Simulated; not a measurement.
# What a trial cell of Rh₃I relaxes into

Level of theory: DFT PBE, scalar-relativistic, plane waves, PAW. Cutoff 420 eV, Γ-centred k mesh, Gaussian smearing, no spin polarisation in the final step.

The start puts Rh₃I on the ReO3 structure type (Pm-3m, No. 221), with I in place of Re, Rh in place of O, at a guessed volume.

```xyz
4
Lattice="4.6772 0.0000 0.0000 0.0000 4.6772 0.0000 0.0000 0.0000 4.6772" Properties=species:S:1:pos:R:3 pbc="T T T"
Rh    2.3386    0.0000    0.0000
Rh    0.0000    2.3386    0.0000
Rh    0.0000    0.0000    2.3386
I     0.0000    0.0000    0.0000
```

Cell and atoms relax at zero pressure; the relaxation can't lower the symmetry of the start. After a coarse first stage the cell is made exact in the group found at 0.06 Å.

The zero of energy is the elements' standard structures at the same level; no fitted shifts are applied.

Question: Which crystal results?

Answer: It keeps Pm-3m (No. 221). The result has the ReO3 structure. Conventional cell: a = 4.905 Å. Around Rh lie 2 I at 2.45 Å; around I lie 6 Rh at 2.45 Å.

```
Rh I
1.0
     4.90519    0.00000    0.00000
     0.00000    4.90519    0.00000
     0.00000    0.00000    4.90519
Rh I
3 1
Direct
  0.50000 0.00000 0.00000
  0.00000 0.50000 0.00000
  0.00000 0.00000 0.50000
  0.00000 0.00000 0.00000
```

Question: What are its volume, energy, density and gap?

Answer: The volume per atom is 29.51 Å³. The density is 6.13 g/cm³. The energy over the elements is 1.72 eV/atom. The gap on the 10×10×10 mesh is 0 eV (a metal).

The final run used a 10×10×10 mesh on its 4-atom cell and 0.10 eV smearing. The k mesh leaves about 4 meV/atom of noise in metals. Spin–orbit coupling is left out. Symmetry constrained the relaxation, so the result can be a saddle point. The steps took about 60 core-seconds in all.

Cost: 3 runs of about 1 core-minutes in all, on Arm Neoverse V1 (shared hosts).